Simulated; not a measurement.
The calculation used an electronic-structure code, DFT PBE, scalar-relativistic, plane waves, PAW. All cells share a 420 eV cutoff and Γ-centred k meshes spaced at most about 0.3 Å⁻¹ (about 0.25 or finer for metals, 2π included). No spin polarisation.

These are static total energies at zero pressure.

Task: Which of these relaxed structures of NbAl2B3 is the lowest in energy?
1.

```cif
data_structure
_symmetry_space_group_name_H-M 'P4mm'
_symmetry_Int_Tables_number 99
_cell_length_a 2.9145
_cell_length_b 2.9145
_cell_length_c 7.8783
_cell_angle_alpha 90.000
_cell_angle_beta 90.000
_cell_angle_gamma 90.000
_cell_volume 66.92
loop_
_atom_site_label
_atom_site_type_symbol
_atom_site_symmetry_multiplicity
_atom_site_Wyckoff_symbol
_atom_site_fract_x
_atom_site_fract_y
_atom_site_fract_z
_atom_site_occupancy
Al1 Al 1 a 0.00000 0.00000 0.88892 1
Al2 Al 1 a 0.00000 0.00000 0.38937 1
Nb1 Nb 1 b 0.50000 0.50000 0.12178 1
B1 B 2 c 0.00000 0.50000 0.62228 1
B2 B 1 b 0.50000 0.50000 0.74705 1
```

2.

```cif
data_structure
_symmetry_space_group_name_H-M 'Cmmm'
_symmetry_Int_Tables_number 65
_cell_length_a 4.9083
_cell_length_b 8.9461
_cell_length_c 2.9684
_cell_angle_alpha 90.000
_cell_angle_beta 90.000
_cell_angle_gamma 90.000
_cell_volume 130.35
loop_
_atom_site_label
_atom_site_type_symbol
_atom_site_symmetry_multiplicity
_atom_site_Wyckoff_symbol
_atom_site_fract_x
_atom_site_fract_y
_atom_site_fract_z
_atom_site_occupancy
Al1 Al 4 f 0.25000 0.25000 0.50000 1
Nb1 Nb 2 b 0.50000 0.00000 0.00000 1
B1 B 4 i 0.50000 0.40056 0.00000 1
B2 B 2 d 0.00000 0.00000 0.50000 1
```

Result: 2. The other, cell 1, lies 82 meV/atom higher. Forms: cell 2 Cmmm; cell 1 P4mm. Counting B atoms around Al and Nb (those within 1.25 times the shortest such distance or 1.15 times the sum of covalent radii; a plus sign parts nearer from farther groups; the shortest distance is added where it is long for a bond; a slash parts the counts of unlike sites): cell 2 has Nb 4+4, Al 6; cell 1 has Nb 1 from 3.0 Å, Al 4/4+4. Cell 2 holds B–B chains (shortest 1.73 Å); cell 1 holds B–B nets (shortest 1.76 Å). Both come from invented guesses. Even the lowest of the cells shown lies +0.13 eV/atom against the elements.

Cells relaxed within their symmetry can be saddle points. Some types were kept out of the candidates beforehand, so the set may lack a known form.
